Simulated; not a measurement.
An input:

```yaml
crystal:
  lattice:
    - [0.0, 1.8924348942, 1.8924348942]
    - [1.8924348942, 0.0, 1.8924348942]
    - [1.8924348942, 1.8924348942, 0.0]
  atoms:
    - { symbol: Ru, position: [0.0, 0.0, 0.0] }
hamiltonian:
  xc: blyp
  pseudopotentials:
    kind: paw
    paw:
      Ru: "pseudopotentials/Ru.paw"
basis:
  ecutwfc: 420
  fft_grid_basis: typed
kpoints:
  mp_grid: { grid: [14, 14, 14], shift: [0, 0, 0] }
magnetization:
  spin_polarized: false
scf:
  occupations: { method: fermi_dirac, width: 0.1 }
relax:
  max_steps: 60
  f_tol: 0.01
  cell: {}
```

and its output:

```
Engine: dft, x86_64-unknown-linux-gnu
Pseudopotentials: kind: paw
Pseudopotential: Ru, paw, valence charge 16, recommended cutoff 420 eV (normal) 
Functional definition: BLYP
  parameter beta = 0.0042
  parameter a = 0.04918
  parameter b = 0.132
  parameter c = 0.2533
  parameter d = 0.349
  exchange = b88_x(beta = beta)
  correlation = lyp_c(a = a, b = b, c = c, d = d)
Crystal: 1 atoms, lattice volume = 13.555 Å³
Basis set: ecut = 420 eV, 283 PW (Γ), exchange–correlation on 36×36×36 points (8 copies of the dense FFT grid, shifted against one another)
Bands: 12, of which v1, the nominal top of the filled ones, is band 8 counted from 1 (7 counted from 0)
Symmetry: 48 space group operations
Space group: Fm-3m (ITA 225), of the structure as read, at distance tolerance 2.4e-5 Å
k-points: 104 of 2744
Non-local potential: Ru, projectors of the file, l = 0: 3, l = 1: 2, l = 2: 2, l = 3: 1
PAW form: soft (Blöchl's): semilocal exchange-correlation on the pseudo side does not see the compensation charge
PAW frozen core: Ru, regenerated for the run's functional, and the local potential with it (the file was generated under x = pbe(κ = 0.804, μ = 0.2195149727645171), c = pbe(β = 0.06672455060314922))
PAW one-centre angular grid: Ru, 590 points (default); XC on 64 Gauss nodes
Initial density: superposition of atomic densities (neutral atoms: chi_scale 0, normalization atom), corrected by the library's trained network
Initial wavefunctions: pseudopotential atomic-orbital guess
Functional: x = b88, c = lyp
SCF iter   1: F=—  HF=-5892.304448 eV  |F-HF|=—  |Δ(HF+E_count)|=         —  Δρ=1.89e-2  dr2=4.40e-2  ethr=1.77e-3  ⟨swp⟩=5.1  Hψ=7055  notcnv=0
SCF iter   2: F=—  HF=-5892.293325 eV  |F-HF|=—  |Δ(HF+E_count)|=   1.11e-2  Δρ=6.64e-3  dr2=2.47e-3  ethr=2.75e-4  ⟨swp⟩=2.9  Hψ=3030  notcnv=0
SCF iter   3: F=—  HF=-5892.292848 eV  |F-HF|=—  |Δ(HF+E_count)|=   4.77e-4  Δρ=2.84e-3  dr2=3.40e-4  ethr=1.54e-5  ⟨swp⟩=2.6  Hψ=1949  notcnv=0
SCF iter   4: F=—  HF=-5892.292966 eV  |F-HF|=—  |Δ(HF+E_count)|=   1.17e-4  Δρ=3.69e-4  dr2=6.50e-6  ethr=2.12e-6  ⟨swp⟩=1.8  Hψ=1580  notcnv=0
SCF iter   5: F=—  HF=-5892.292971 eV  |F-HF|=—  |Δ(HF+E_count)|=   5.20e-6  Δρ=2.23e-5  dr2=2.57e-8  ethr=4.06e-8  ⟨swp⟩=2.5  Hψ=1914  notcnv=0
...
Basis set: ecut = 420 eV, 283 PW (Γ), exchange–correlation on 40×40×40 points (8 copies of the dense FFT grid, shifted against one another)
Initial wavefunctions: pseudopotential atomic-orbital guess (no wavefunctions were taken with the density)
iter 1 solved again at ethr=2.51e-7 eV; its pass at ethr=3.10e-3 eV (dr2=4.02e-5 eV) is discarded
SCF iter   1: F=—  HF=-5892.352251 eV  |F-HF|=—  |Δ(HF+E_count)|=         —  Δρ=2.03e-4  dr2=2.95e-7  ethr=2.51e-7  ⟨swp⟩=3.2  Hψ=10454  notcnv=0
SCF iter   2: F=—  HF=-5892.352270 eV  |F-HF|=—  |Δ(HF+E_count)|=   1.84e-5  Δρ=1.02e-4  dr2=7.60e-8  ethr=1.85e-9  ⟨swp⟩=1.9  Hψ=1581  notcnv=0
SCF iter   3: F=—  HF=-5892.352276 eV  |F-HF|=—  |Δ(HF+E_count)|=   6.14e-6  Δρ=2.46e-6  dr2=6.28e-10  ethr=4.75e-10  ⟨swp⟩=2.0  Hψ=1674  notcnv=0
SCF iter   4: F=—  HF=-5892.352276 eV  |F-HF|=—  |Δ(HF+E_count)|=  1.09e-10  Δρ=1.05e-6  dr2=2.69e-11  ethr=3.93e-12  ⟨swp⟩=2.7  Hψ=2143  notcnv=0
SCF iter   5: F=-5892.352276 eV  HF=-5892.352276 eV  |F-HF|=6.37e-12  |Δ(HF+E_count)|=  2.06e-10  Δρ=2.12e-7  dr2=1.31e-12  ethr=1.00e-12  ⟨swp⟩=5.0  Hψ=4658  notcnv=0
SCF 6 converged in 5 iterations: F = -5892.352276 eV  dr2 = 1.31e-12
relax step   6: F+E_penalty+E_count = -5892.35227568 eV  Δ(F+E_penalty+E_count) = -3.576e-4 eV  max|allowed force component| = 0.000e0 eV/Å  Δτ_max = 0.0000 Å  P = +0.038 GPa  Ω = 14.511 Å³  stress off target by 3.79e-2 GPa  SCF on the basis re-selected at this cell (its energy is not comparable with the rows above)  (5 SCF iters)
basis re-selected at this cell: Δ(F+E_penalty+E_count) = -3.576e-4 eV, ΔP = +0.041 GPa vs the last step (what re-selecting the basis moved, of the pressure what is left beyond the Pulay correction that the steps carried, after the strain that the cell walked since its last selection, with what the two solves' SCF thresholds leave and, on support functions, any second-order correction that the steps lacked; it is no measure of the basis error at this ecutwfc). The dense FFT grid was sized anew with the basis: this SCF ran on 20×20×20 points, the steps before it on 18×18×18, so part of this shift can come from that change (see relax.cell in the input reference). This SCF's stress stands 3.79e-2 GPa from its target on what of the cell is left free (relax.cell.stress_tol is 5.00e-2 GPa) and its largest allowed force component is 0.00e0 eV/Å (relax.f_tol is 1.00e-2 eV/Å): within both
SCF converged after 5 iterations
Free energy (F): -5892.352276 eV
Harris-Foulkes:  -5892.352276 eV  (|F-HF|=6.37e-12)
Internal energy: -5892.307168 eV  (E = F + TS)
E sigma→0 (E₀):  -5892.329722 eV
Entropy (-TS):   -0.045108 eV (-45.108 meV/atom)
Fermi energy:    22.076495 eV
--- Per-component energies (eV) ---
  E_band       = -70.572586
  E_kinetic    = 513.546929
  E_local      = -1331.188073  (includes V_loc(G=0)·N_el)
  E_nonlocal   = 343.530190
  E_hartree    = 429.143184
  E_xc         = -186.716286
  E_vxc        = -233.977854  (∫ρ·V_xc dr)
  E_paw        = -3478.158698  (= ΣΔE_a)
  E_vpaw       = -220.769914  (= ΣTr[D̂ρ^β])
  E_aug_tail   = -0.000209  (compensation charges beyond the density's cutoff)
  E_ewald      = -2182.553279
  E_core_change = 0.089075  (= ΣΔE_core)
  E_smearing   = -0.045108  (= −TS)
  E_closure    = 0.000000  (closes the sum)
  Σ components = -5892.352276   (vs F -5892.352276, Δ=0.00e0)
--- Forces (eV/Å), atoms counted from 1 ---
  atom   1  Ru    -0.00000000    -0.00000000     0.00000000
  max |Σ_I F_I| component: 2.47e-32 eV/Å
--- Stress (GPa, compression-positive) ---
        0.037873      -0.000000      -0.000000
       -0.000000       0.037873      -0.000000
       -0.000000      -0.000000       0.037873
  P = ⅓ Tr σ = 0.0379 GPa (0.379 kbar)
--- Relaxed structure (5 steps of the walk, 5 accepted, 1 SCFs on fresh bases) ---
  F+E_penalty+E_count = -5892.35227568 eV   max|allowed force component| = 0.000e0 eV/Å   (the final SCF, on the basis selected at the relaxed cell)
  cell:  # Å, volume = 14.5114 Å³
    - [5.867644827871824e-34, 1.9359458028918168, 1.9359458028918168]
    - [1.9359458028918168, 7.969474848960263e-34, 1.9359458028918168]
    - [1.9359458028918168, 1.9359458028918168, 9.999667614557595e-34]
  atoms:
    - { symbol: Ru, position: [0.0, 0.0, 0.0] }
```

Time and hardware: the BLYP relaxation behind this took 4 s on 2 threads (processor not recorded). The program was a development build.
